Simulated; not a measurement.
**ZnCd3S4 (I-42m) at 2 levels of theory**

One geometry, relaxed with PBE; plane waves with PAW potentials, scalar-relativistic. No spin polarisation. Gaps are the least over mesh and band path; pressure is positive in compression.

```
Zn Cd S
1.0
    -2.90258    2.90258    5.79236
     2.90258   -2.90258    5.79236
     2.90258    2.90258   -5.79236
Zn Cd S
1 3 4
Direct
  0.50000 0.50000 0.00000
  0.75000 0.25000 0.50000
  0.25000 0.75000 0.50000
  0.00000 0.00000 0.00000
  0.38335 0.85382 0.00000
  0.85382 0.38335 0.00000
  0.61665 0.61665 0.47047
  0.14618 0.14618 0.52953
```

```
level  cutoff (eV)  k mesh  gap (eV)  pressure (GPa)
  PBE          420   8×8×8      1.20             0.0
```

What comes out on the same cell with r2SCAN?

| level | cutoff (eV) | k mesh | gap (eV) | pressure (GPa) |
| --- | --- | --- | --- | --- |
| r2SCAN | 500 | 8×8×8 | 1.66 | -1.6 |

The cell was found from a structure generator's guess, not taken from experiment.

Wall times with 8 atoms in the input, where recorded: PBE cell relaxation, 2 min; PBE single point, 5.1 min; r2SCAN single point, 7.8 min. They ran on one thread of Intel Xeon Platinum 8488C (Sapphire Rapids). Each time covers all that its run computed. The hosts were shared, and the program was a development build.
